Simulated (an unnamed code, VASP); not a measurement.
**Ni: VASP beside the unnamed code**

Contents of INCAR:

```
PREC = Accurate ; ENCUT = 520
EDIFF = 1E-6 ; ISMEAR = -1
SIGMA = 0.1 ; LREAL = False
LASPH = True ; NELM = 60
ALGO = Normal ; ISIF = 2
LWAVE = False ; LCHARG = False
GGA = PS ; NBANDS = 17
```

The input KPOINTS:

```
Automatic mesh
0
Gamma
  12 12 12
```

File POSCAR:

```
Ni
1.0
    0.0000000000      2.3971618501      2.3971618501
    2.3971618501      0.0000000000      2.3971618501
    2.3971618501      2.3971618501      0.0000000000
Ni
2
Direct
    0.1250000000      0.1250000000      0.1250000000
    0.8750000000      0.8750000000      0.8750000000
```

Input for the unnamed code:

```yaml
crystal:
  lattice:
    - [0.0, 2.3971618501, 2.3971618501]
    - [2.3971618501, 0.0, 2.3971618501]
    - [2.3971618501, 2.3971618501, 0.0]
  atoms:
    - { symbol: Ni, position: [0.125, 0.125, 0.125] }
    - { symbol: Ni, position: [0.875, 0.875, 0.875] }
hamiltonian:
  xc: pbesol
  pseudopotentials:
    kind: paw
    paw:
      Ni: "pseudopotentials/Ni.paw"
basis:
  ecutwfc: 420
  fft_grid_basis: typed
kpoints:
  mp_grid: { grid: [12, 12, 12], shift: [0, 0, 0] }
magnetization:
  spin_polarized: false
scf:
  occupations: { method: fermi_dirac, width: 0.1 }
  lower_state_search: "off"
output:
  stress: true
```

Alike in both runs: task single point; functional PBEsol; k mesh 12 × 12 × 12; occupations fermi-dirac, width 0.1 eV; no spin polarisation.

|  | VASP | unnamed code |
| --- | --- | --- |
| version | VASP 6.6.1 | unnamed code |
| potentials or method | VASP PAW PBE potentials, release 64 (Ni) | plane waves (420 eV) with PAW, scalar-relativistic |
| plane-wave cutoff (eV) | 520 | 420 |
| valence electrons in the cell | 20 | 36 |

The unnamed code gave:

* pressure (GPa): 18.7

Q: Estimate VASP's values.

A: Pressure (GPa): 17.9.

The two sets of potentials don't hold the same shells in valence. The unnamed code warned: «pseudo_functional_mismatch».

Caveats: so large a pressure means that the cell lies far from this level's equilibrium, or that cutoff or potentials fall short (VASP); the potentials were made for another functional, which shifts forces and pressure (VASP); the run has no spin polarisation. Spin polarisation is off, so any magnetic state and its effect on volume and gap are missing.

Run times:

|  | VASP | unnamed code |
| --- | --- | --- |
| wall time | not given | 1.3 s |
| run on | 1 core | 2 threads |
| processor | Intel Xeon 6975P-C (Granite Rapids) | Arm Neoverse V1 |
| launch command | `mpirun -np 1 vasp_std > vasp.out` | not recorded |

Each run was timed once on a shared host, so it is rough. A time includes anything else that the run computed. The unnamed code was a development build.
